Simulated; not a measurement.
Equation of state of lithium, diamond

Method: DFT, revPBE, plane waves (420 eV) with PAW, scalar-relativistic. The PAW files were generated under PBE, with cores re-solved for the functional.

The cell is scaled uniformly from the relaxed one, with fractional coordinates and shape fixed. Energies are extrapolated to zero smearing, pressures are those at the given smearing. Magnetic state: spin not included.

```csv
V (Å³/atom),E − E₀ (meV/atom),P (GPa)
23.980,7.1,0.83
25.070,2.9,0.52
26.160,0.7,0.26
27.250,0.0,0.04
28.340,0.7,-0.15
29.430,2.6,-0.31
30.520,5.4,-0.45
```

Q: Fit a third-order Birch-Murnaghan equation.

A: V₀ = 27.21 Å³/atom, B₀ = 5.0 GPa, B₀′ = 2.9.

Timing: 7 timed runs behind this (revPBE equation of state) took 0.79 to 1.3 s of wall time each (median 0.93 s), on 2 threads of AMD EPYC 7R43 (Zen 3). Shared hosts; development build.
